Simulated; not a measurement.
The calculation used DFT PBE, scalar-relativistic, plane waves, PAW. All cells share a 420 eV cutoff and Γ-centred k meshes spaced at most about 0.3 Å⁻¹ (about 0.25 or finer for metals, 2π included). Spin is collinear.

All energies are static (0 K, no zero-point motion).

Two relaxed structures of CdAgC4N4:

1. (parallel moments up to 0.4 μB)

```
CELL_PARAMETERS angstrom
6.40712 0.00000 0.00000
0.00000 6.40712 0.00000
0.00000 0.00000 6.40712
ATOMIC_POSITIONS crystal
Cd 0.00000 0.00000 0.00000
Ag 0.50000 0.50000 0.50000
C 0.19997 0.19997 0.19997
C 0.19997 0.80003 0.80003
C 0.80003 0.19997 0.80003
C 0.80003 0.80003 0.19997
N 0.30507 0.30507 0.30507
N 0.30507 0.69493 0.69493
N 0.69493 0.30507 0.69493
N 0.69493 0.69493 0.30507
```

2. (parallel moments up to 0.3 μB)

```
CELL_PARAMETERS angstrom
6.34755 0.00000 0.00000
0.00000 6.34755 0.00000
0.00000 0.00000 6.34755
ATOMIC_POSITIONS crystal
Cd 0.50000 0.50000 0.50000
Ag 0.00000 0.00000 0.00000
C 0.19526 0.19526 0.19526
C 0.19526 0.80474 0.80474
C 0.80474 0.19526 0.80474
C 0.80474 0.80474 0.19526
N 0.30139 0.30139 0.30139
N 0.30139 0.69861 0.69861
N 0.69861 0.30139 0.69861
N 0.69861 0.69861 0.30139
```

**Question.** Which placement of the atoms is lower in energy, and by how much?

**Answer.** Cell 2 is lower, by 51 meV/atom. The two share one framework of sites and differ in which element sits where. Cell 1 has space group P-43m (No. 215), 26.3 Å³/atom and no gap on its mesh; cell 2 has space group P-43m (No. 215), 25.6 Å³/atom and no gap. The shortest distance is 1.17 Å (C–N) in cell 1 and 1.17 Å (C–N) in cell 2. Even the lower one lies +0.65 eV/atom against the reference forms of the elements (uncorrected), so neither is stable at this level. In cell 1, Cd is surrounded by 4 C at 2.22 Å; around Ag lie 4 N at 2.16 Å; C has 1 N at 1.17 Å and 1 Cd at 2.22 Å; N is surrounded by 1 C at 1.17 Å and 1 Ag at 2.16 Å. In cell 2, Cd is surrounded by 4 N at 2.18 Å; around Ag lie 4 C at 2.15 Å; C has 1 N at 1.17 Å and 1 Ag at 2.15 Å; N has 1 C at 1.17 Å and 1 Cd at 2.18 Å. Both come from invented guesses.

Another magnetic order may lie lower. Cells relaxed within their symmetry can be saddle points.
